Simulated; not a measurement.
SnPt₃: reading a single point

```
CELL_PARAMETERS angstrom
4.16876 -0.07002 -0.03386
-0.07002 4.04630 -0.11628
-0.03386 -0.11628 4.08374
ATOMIC_POSITIONS crystal
Pt 0.97082 0.52023 0.45972
Pt 0.51437 0.03360 0.47037
Pt 0.49605 0.53662 0.96799
Sn 0.97774 0.01116 0.98775
```

Single point with r2SCAN, no spin polarisation. Cutoff 500 eV, PAW datasets, 4×5×5 (shifted by 0, 0.5, 0 steps) k mesh, fermi-dirac filling (width 0.0377 eV).

- Charges: Bader charges in e: Sn +1.19, Pt -0.42 to -0.38. In the mean Sn gives up most and Pt takes most.
- Electronic structure: It is a metal, with about 0.86 states/eV a cell as the mean within 0.25 eV of the Fermi level, mostly Pt d (94 %).
- Stress: The pressure is -6.9 GPa (compression positive), so with the atoms held at these fractions the cell would first shrink; the forces are large, so a full relaxation may end otherwise. The principal stresses -11.3, -8.4, -1.0 GPa differ, so its shape would change too.
- Forces: The largest is on Pt1: 1.33 eV/Å, components (1.23, 0.40, 0.33). It makes 148° with the line to a nearest neighbour, Pt2 at 2.70 Å, pointing away from it.
- Formation energy: -0.30 eV an atom against the elements' usual phases (free molecules for gases, crystals otherwise, with no correction for O₂ or N₂), so it is bound against them; other compounds may still compete. Relaxing would lower it.

Origin: a cell with some sites substituted, so it need not be a known compound. Caveats: the k mesh is coarse if the cell is a metal.

The run behind this (4 atoms in its input) took 75 s on 2 threads (processor not recorded). The program was a development build.
